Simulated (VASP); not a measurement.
# SnTe (Fm-3m) in VASP: notebook

The runs below take SnTe through single point, with LDA, PBE.

All numbers are computed with VASP 6.6.1; they aren't measurements. Logs are shortened: lines on timing, memory, paths and dates and some standing lists are left out, and cuts for length are marked.

**The experiment to reproduce.**

A printed reference work, textbook reports, for a bulk crystal of SnTe at 300 K: band gap 0.18 eV (direct).

How close the calculation comes is told below.

## 1. The cell of the first run

It takes space group Fm-3m (No. 225, cubic). The conventional cell has a = 6.379 Å, b = 6.379 Å, c = 6.379 Å, α = 90.00°, β = 90.00°, γ = 90.00°. Sn (site symmetry m-3m) has 6 Te at 3.19 Å within 4.2 Å. Within 4.2 Å of Te (site symmetry m-3m) lie 6 Sn at 3.19 Å.

## 2. Single point, LDA

INCAR reads:

```
SYSTEM = SnTe
  PREC = Accurate
  ENCUT = 500
  EDIFF = 1E-6
  ISMEAR = -1
  SIGMA = 0.02
  LREAL = .FALSE.
  LASPH = .TRUE.
  NELM = 120
  ALGO = Normal
  ISIF = 2
  LWAVE = .FALSE.
  LCHARG = .FALSE.
  NBANDS = 17
  GGA_COMPAT = .FALSE.
```

KPOINTS reads:

```
regular mesh
0
G
  8 8 8
  0 0 0
```

POSCAR reads:

```
SnTe
1.0
    0.0000000000      3.1893545730      3.1893545730
    3.1893545730      0.0000000000      3.1893545730
    3.1893545730      3.1893545730      0.0000000000
Sn Te
1 1
Direct
    0.0000000000      0.0000000000      0.0000000000
    0.5000000000      0.5000000000      0.5000000000
```

Potentials or basis: VASP PAW LDA potentials, release 64 (Sn_d, Te).

Command:

```bash
cat potpaw_LDA.64/Sn_d/POTCAR potpaw_LDA.64/Te/POTCAR > POTCAR
mpirun -np 1 vasp_std > vasp.out
```

OUTCAR:

```text
SYSTEM = SnTe
   PREC = Accurate
   ENCUT = 500
   EDIFF = 1E-6
   ISMEAR = -1
   LREAL = .FALSE.
   LASPH = .TRUE.
   NELM = 120
   ISIF = 2

 ion  position               nearest neighbor table
   1  0.000  0.000  0.000-   2 3.19   2 3.19   2 3.19   2 3.19   2 3.19   2 3.19
   2  0.500  0.500  0.500-   1 3.19   1 3.19   1 3.19   1 3.19   1 3.19   1 3.19

  LATTYP: Found a face centered cubic cell.
 ALAT       =     6.3787091460

  Lattice vectors:

 A1 = (   0.0000000000,   3.1893545730,   3.1893545730)
 A2 = (   3.1893545730,   0.0000000000,   3.1893545730)
 A3 = (   3.1893545730,   3.1893545730,   0.0000000000)

Analysis of symmetry for initial positions (statically):
=====================================================================
 Subroutine PRICEL returns:
 Original cell was already a primitive cell.

 Routine SETGRP: Setting up the symmetry group for a
 face centered cubic supercell.

 Subroutine GETGRP returns: Found 48 space group operations
 (whereof 48 operations were pure point group operations)
 out of a pool of 48 trial point group operations.

The static configuration has the point symmetry O_h .

Analysis of symmetry for dynamics (positions and initial velocities):
=====================================================================
 Subroutine PRICEL returns:
 Original cell was already a primitive cell.

 Routine SETGRP: Setting up the symmetry group for a
 face centered cubic supercell.

 Subroutine GETGRP returns: Found 48 space group operations
 (whereof 48 operations were pure point group operations)
 out of a pool of 48 trial point group operations.

The dynamic configuration has the point symmetry O_h .

 Subroutine INISYM returns: Found 48 space group operations
 (whereof 48 operations are pure point group operations),
 and found     1 'primitive' translations

----------------------------------------------------------------------------------------

                                     Primitive cell

  volume of cell :      64.8841

  direct lattice vectors                    reciprocal lattice vectors
     0.000000000  3.189354573  3.189354573    -0.156771531  0.156771531  0.156771531
     3.189354573  0.000000000  3.189354573     0.156771531 -0.156771531  0.156771531
     3.189354573  3.189354573  0.000000000     0.156771531  0.156771531 -0.156771531

  length of vectors
     4.510428492  4.510428492  4.510428492     0.271536257  0.271536257  0.271536257

  position of ions in fractional coordinates (direct lattice)
     0.000000000  0.000000000  0.000000000
     0.500000000  0.500000000  0.500000000

[... 77 lines left out ...]
   LREAL  =      F    real-space projection
   EDIFFG = 0.1E-04   stopping-criterion for IOM
   NSW    =      0    number of steps for IOM
   IBRION =     -1    ionic relax: 0-MD 1-quasi-New 2-CG
   NFREE  =      0    steps in history (QN), initial steepest desc. (CG)
   ISIF   =      2    stress and relaxation
   ISYM   =      2    0-nonsym 1-usesym 2-fastsym
   POTIM  = 0.5000    time-step for ionic-motion
   TEBEG  =    0.0;   TEEND  =   0.0 temperature during run
   PSTRESS=    0.0 pullay stress
   NELECT =      20.0000    total number of electrons
   NUPDOWN=      -1.0000    fix difference up-down
   EMIN   =  10.00;   EMAX   =-10.00  energy-range for DOS
   EFERMI =   0.00;   METHOD = LEGACY
   ISMEAR =    -1;   SIGMA  =   0.02  broadening in eV -4-tet -1-fermi 0-gaus
   EFERMI_NEDOS =   21; number of points for ismear=-14 and -15
   IALGO  =     38    algorithm
   IMIX   =      4    mixing-type and parameters
     AMIX     =   0.40;   BMIX     =  1.00
     AMIX_MAG =   1.60;   BMIX_MAG =  1.00
  volume/ion in A,a.u.               =      32.44       218.93
  Fermi-wavevector in a.u.,A,eV,Ry     =   1.105873  2.089797 16.639322  1.222956
  Thomas-Fermi vector in A             =   2.242366
   LORBIT       =      0    0 simple, 1 ext, 2 COOP (PROOUT), +10 PAW based schemes
   GGA     = CA    functional components
   LHFCALC =     F    Hartree Fock is set to
   AEXX    =    0.0000 exact exchange contribution
   IVDW    =     0    specifies the selected vdW correction
   LEPSILON=     F    determine dielectric tensor
   LRPA    =     F    only Hartree local field effects (RPA)
 non-spin polarized calculation
  energy-cutoff  :      500.00
  volume of cell :       64.88
 maximum number of plane-waves:      1676
 NGX is ok and might be reduce to    36

 number of electron      20.0000002 magnetization

 Free energy of the ion-electron system (eV)
  ---------------------------------------------------
  ext. energy  EPLUGINS =         0.00000000
  ---------------------------------------------------
  free energy    TOTEN  =        -8.79149464 eV

  energy without entropy =       -8.79107739  energy(sigma->0) =       -8.79128602

 E-fermi :   6.2608     XC(G=0):  -9.5817

 val. band max:        6.2515988944   @ k =   0.5000   0.0000   0.0000
 cond. band min:       6.2699188726   @ k =   0.5000   0.0000   0.0000
 fundamental gap:      0.0183199782
 Fermi energy:         6.2607588892

 k-point     1 :       0.0000    0.0000    0.0000
  band No.  band energies     occupation
      1     -15.4966      2.00000
      2     -15.4966      2.00000
      3     -15.4894      2.00000
      4     -15.4894      2.00000
      5     -15.4894      2.00000
      6      -6.2703      2.00000
[... 457 lines left out ...]
      4     -15.4851      2.00000
      5     -15.4823      2.00000
      6      -4.9163      2.00000
[... 9 lines left out ...]
     16      15.5925      0.00000
     17      15.6860      0.00000

 [... further k-points ...]

------------------------ aborting loop because EDIFF is reached ----------------------------------------

  FORCE on cell =-STRESS in cart. coord.  units (eV):
  Direction    XX          YY          ZZ          XY          YZ          ZX
  --------------------------------------------------------------------------------------
  -------------------------------------------------------------------------------------
  Total       -1.1817233     -1.1817233     -1.1817233     -0.0000000      0.0000000     -0.0000000
  in kB      -29.1801800    -29.1801800    -29.1801800     -0.0000000      0.0000000     -0.0000000
  external PRESSURE =     -29.1801800 kB  Pullay stress =       0.0000000 kB

 VOLUME and BASIS-vectors are now :
 -----------------------------------------------------------------------------
  energy-cutoff  :      500.00
  volume of cell :       64.88
      direct lattice vectors                 reciprocal lattice vectors
     0.000000000  3.189354573  3.189354573    -0.156771531  0.156771531  0.156771531
     3.189354573  0.000000000  3.189354573     0.156771531 -0.156771531  0.156771531
     3.189354573  3.189354573  0.000000000     0.156771531  0.156771531 -0.156771531

 POSITION                                       TOTAL-FORCE (eV/Angst)
 -----------------------------------------------------------------------------------
      0.00000      0.00000      0.00000         0.000000     -0.000000     -0.000000
      3.18935      3.18935      3.18935        -0.000000      0.000000      0.000000
 -----------------------------------------------------------------------------------
    total drift:                               -0.000000      0.000000      0.000000

  FREE ENERGIE OF THE ION-ELECTRON SYSTEM (eV)
  ---------------------------------------------------
  free  energy   TOTEN  =        -8.7914946412 eV

  energy  without entropy=       -8.7910773912  energy(sigma->0) =       -8.79128602
```

OSZICAR:

```text
N       E                     dE             d eps       ncg     rms          rms(c)
DAV:   1     0.126390757828E+03    0.12639E+03   -0.92327E+03   987   0.130E+03
DAV:   2     0.336929528900E+01   -0.12302E+03   -0.11942E+03  1043   0.332E+02
DAV:   3    -0.850753290240E+01   -0.11877E+02   -0.11806E+02  1273   0.913E+01
DAV:   4    -0.885362783641E+01   -0.34609E+00   -0.34588E+00  1164   0.162E+01
DAV:   5    -0.886718754153E+01   -0.13560E-01   -0.13559E-01  1449   0.316E+00    0.419E+00
DAV:   6    -0.879647532326E+01    0.70712E-01   -0.15333E-01  1344   0.257E+00    0.270E+00
DAV:   7    -0.879231943748E+01    0.41559E-02   -0.46845E-02  1203   0.103E+00    0.855E-01
DAV:   8    -0.879152432032E+01    0.79512E-03   -0.65381E-03  1263   0.624E-01    0.146E-01
DAV:   9    -0.879152260527E+01    0.17151E-05   -0.85589E-04  1466   0.228E-01    0.414E-02
DAV:  10    -0.879149799426E+01    0.24611E-04   -0.72822E-05  1304   0.655E-02    0.282E-02
DAV:  11    -0.879149459250E+01    0.34018E-05   -0.40116E-05  1264   0.419E-02    0.226E-02
DAV:  12    -0.879149464117E+01   -0.48664E-07   -0.31293E-06  1118   0.931E-03
   1 F= -.87914946E+01 E0= -.87912860E+01  d E =-.417250E-03
```

Run time: 23 s. Hardware: 1 thread of Intel Xeon 8481C, shared host; peak memory 0.18 GiB.

Results:

```
Free energy            : -8.7915 eV
Pressure               : -2.9 GPa
Band gap on the k mesh : 0.02 eV
```

Caveat: semilocal functionals underestimate gaps, and a narrow one can read as zero; spin-orbit coupling is left out, which moves the levels of the heavy elements. A k mesh can miss the band edges.

## 3. Single point, PBE

INCAR reads:

```
PREC     = Accurate       # precision mode
ENCUT    = 500            # plane-wave cutoff, eV
EDIFF    = 1E-6           # SCF threshold, eV
ISMEAR   = -1             # smearing method
SIGMA    = 0.02           # smearing width, eV
LREAL    = False          # projectors in reciprocal space
LASPH    = True           # aspherical terms in the spheres
NELM     = 120            # most SCF steps
ALGO     = Normal         # electronic algorithm
ISIF     = 2              # what is computed and relaxed
LWAVE    = False          # write WAVECAR
LCHARG   = True           # write CHGCAR
GGA      = PE             # functional
LELF     = True           # ELF
LVHAR    = True         
NBANDS   = 17             # bands
GGA_COMPAT= False
```

KPOINTS reads:

```
regular mesh
0
Gamma
  6 6 6
```

POSCAR is that of step 2.

Potentials or basis: VASP PAW PBE potentials, release 64 (Sn_d, Te).

Command:

```bash
cat potpaw_PBE.64/Sn_d/POTCAR potpaw_PBE.64/Te/POTCAR > POTCAR
mpirun -np 1 vasp_std > vasp.out
```

OUTCAR:

```text
PREC = Accurate
   ENCUT = 500
   EDIFF = 1E-6
   ISMEAR = -1
   LREAL = False
   LASPH = True
   NELM = 120
   ISIF = 2
   GGA = PE

 ion  position               nearest neighbor table
   1  0.000  0.000  0.000-   2 3.19   2 3.19   2 3.19   2 3.19   2 3.19   2 3.19
   2  0.500  0.500  0.500-   1 3.19   1 3.19   1 3.19   1 3.19   1 3.19   1 3.19

  LATTYP: Found a face centered cubic cell.
 ALAT       =     6.3787091460

  Lattice vectors:

 A1 = (   0.0000000000,   3.1893545730,   3.1893545730)
 A2 = (   3.1893545730,   0.0000000000,   3.1893545730)
 A3 = (   3.1893545730,   3.1893545730,   0.0000000000)

Analysis of symmetry for initial positions (statically):
=====================================================================
 Subroutine PRICEL returns:
 Original cell was already a primitive cell.

 Routine SETGRP: Setting up the symmetry group for a
 face centered cubic supercell.

 Subroutine GETGRP returns: Found 48 space group operations
 (whereof 48 operations were pure point group operations)
 out of a pool of 48 trial point group operations.

The static configuration has the point symmetry O_h .

Analysis of symmetry for dynamics (positions and initial velocities):
=====================================================================
 Subroutine PRICEL returns:
 Original cell was already a primitive cell.

 Routine SETGRP: Setting up the symmetry group for a
 face centered cubic supercell.

 Subroutine GETGRP returns: Found 48 space group operations
 (whereof 48 operations were pure point group operations)
 out of a pool of 48 trial point group operations.

The dynamic configuration has the point symmetry O_h .

 Subroutine INISYM returns: Found 48 space group operations
 (whereof 48 operations are pure point group operations),
 and found     1 'primitive' translations

[... 99 lines left out ...]
   EFERMI =   0.00;   METHOD = LEGACY
   ISMEAR =    -1;   SIGMA  =   0.02  broadening in eV -4-tet -1-fermi 0-gaus
   EFERMI_NEDOS =   21; number of points for ismear=-14 and -15
   IALGO  =     38    algorithm
   IMIX   =      4    mixing-type and parameters
     AMIX     =   0.40;   BMIX     =  1.00
     AMIX_MAG =   1.60;   BMIX_MAG =  1.00
  volume/ion in A,a.u.               =      32.44       218.93
  Fermi-wavevector in a.u.,A,eV,Ry     =   1.105873  2.089797 16.639322  1.222956
  Thomas-Fermi vector in A             =   2.242366
   LORBIT       =      0    0 simple, 1 ext, 2 COOP (PROOUT), +10 PAW based schemes
   GGA     = PE    functional components
   LHFCALC =     F    Hartree Fock is set to
   AEXX    =    0.0000 exact exchange contribution
   IVDW    =     0    specifies the selected vdW correction
   LEPSILON=     F    determine dielectric tensor
   LRPA    =     F    only Hartree local field effects (RPA)
 non-spin polarized calculation
  energy-cutoff  :      500.00
  volume of cell :       64.88
 maximum number of plane-waves:      1676
 NGX is ok and might be reduce to    36

 number of electron      20.0000002 magnetization

 Free energy of the ion-electron system (eV)
  ---------------------------------------------------
  ext. energy  EPLUGINS =         0.00000000
  ---------------------------------------------------
  free energy    TOTEN  =        -7.56276001 eV

  energy without entropy =       -7.56174393  energy(sigma->0) =       -7.56225197

 E-fermi :   6.5356     XC(G=0):  -9.3343

 val. band max:        6.5307340548   @ k =   0.5000   0.0000   0.0000
 cond. band min:       6.5404329029   @ k =   0.5000   0.0000   0.0000
 fundamental gap:      0.0096988481
 Fermi energy:         6.5355834786

 k-point     1 :       0.0000    0.0000    0.0000
  band No.  band energies     occupation
      1     -15.3910      2.00000
      2     -15.3910      2.00000
      3     -15.3870      2.00000
      4     -15.3870      2.00000
      5     -15.3870      2.00000
      6      -6.0322      2.00000
[... 297 lines left out ...]
      4     -15.3810      2.00000
      5     -15.3778      2.00000
      6      -4.5122      2.00000
[... 9 lines left out ...]
     16      16.4306      0.00000
     17      17.6514      0.00000

------------------------ aborting loop because EDIFF is reached ----------------------------------------

  FORCE on cell =-STRESS in cart. coord.  units (eV):
  Direction    XX          YY          ZZ          XY          YZ          ZX
  --------------------------------------------------------------------------------------
  -------------------------------------------------------------------------------------
  Total        0.2255399      0.2255399      0.2255399     -0.0000000     -0.0000000      0.0000000
  in kB        5.5692360      5.5692360      5.5692360     -0.0000000     -0.0000000      0.0000000
  external PRESSURE =       5.5692360 kB  Pullay stress =       0.0000000 kB

 VOLUME and BASIS-vectors are now :
 -----------------------------------------------------------------------------
  energy-cutoff  :      500.00
  volume of cell :       64.88
      direct lattice vectors                 reciprocal lattice vectors
     0.000000000  3.189354573  3.189354573    -0.156771531  0.156771531  0.156771531
     3.189354573  0.000000000  3.189354573     0.156771531 -0.156771531  0.156771531
     3.189354573  3.189354573  0.000000000     0.156771531  0.156771531 -0.156771531

 POSITION                                       TOTAL-FORCE (eV/Angst)
 -----------------------------------------------------------------------------------
      0.00000      0.00000      0.00000         0.000000      0.000000      0.000000
      3.18935      3.18935      3.18935        -0.000000     -0.000000     -0.000000
 -----------------------------------------------------------------------------------
    total drift:                               -0.000000      0.000000      0.000000

  FREE ENERGIE OF THE ION-ELECTRON SYSTEM (eV)
  ---------------------------------------------------
  free  energy   TOTEN  =        -7.5627600115 eV

  energy  without entropy=       -7.5617439347  energy(sigma->0) =       -7.56225197
```

OSZICAR:

```text
N       E                     dE             d eps       ncg     rms          rms(c)
DAV:   1     0.120274567618E+03    0.12027E+03   -0.92358E+03   546   0.128E+03
DAV:   2     0.324816600995E+01   -0.11703E+03   -0.11379E+03   592   0.313E+02
DAV:   3    -0.729170102893E+01   -0.10540E+02   -0.10484E+02   652   0.858E+01
DAV:   4    -0.761159862714E+01   -0.31990E+00   -0.31950E+00   643   0.157E+01
DAV:   5    -0.762486945646E+01   -0.13271E-01   -0.13270E-01   762   0.310E+00    0.436E+00
DAV:   6    -0.756113787948E+01    0.63732E-01   -0.14855E-01   696   0.248E+00    0.285E+00
DAV:   7    -0.756218792884E+01   -0.10500E-02   -0.56155E-02   670   0.112E+00    0.905E-01
DAV:   8    -0.756263598074E+01   -0.44805E-03   -0.73739E-03   672   0.670E-01    0.180E-01
DAV:   9    -0.756276264410E+01   -0.12666E-03   -0.73973E-04   765   0.240E-01    0.381E-02
DAV:  10    -0.756275339270E+01    0.92514E-05   -0.12676E-04   707   0.917E-02    0.178E-02
DAV:  11    -0.756276033418E+01   -0.69415E-05   -0.44386E-05   669   0.490E-02    0.278E-02
DAV:  12    -0.756276001153E+01    0.32265E-06   -0.24500E-06   660   0.945E-03
   1 F= -.75627600E+01 E0= -.75622520E+01  d E =-.101608E-02
```

Wall time 18 s (1 thread of Intel Xeon 8481C, shared host); peak memory 0.2 GiB.

What came out:

```yaml
Free_energy: -7.5628 eV
Pressure: 0.6 GPa
Band_gap_on_the_k_mesh: 0.01 eV
```

Caveat: semilocal functionals underestimate gaps, and a narrow one can read as zero; spin-orbit coupling is left out, which moves the levels of the heavy elements.

## 4. Comparison with measurements

Step 3. A measured gap of SnTe is 0.18 eV (direct; 300 K; a printed reference work, textbook); the calculated 0.01 eV misses it by -0.17 eV. Spin-orbit coupling on Sn, Te is left out. The value is that of PBE on a finite k mesh, which can miss the band edges, without temperature or zero-point motion. Semilocal functionals fall short of measured gaps as a rule.
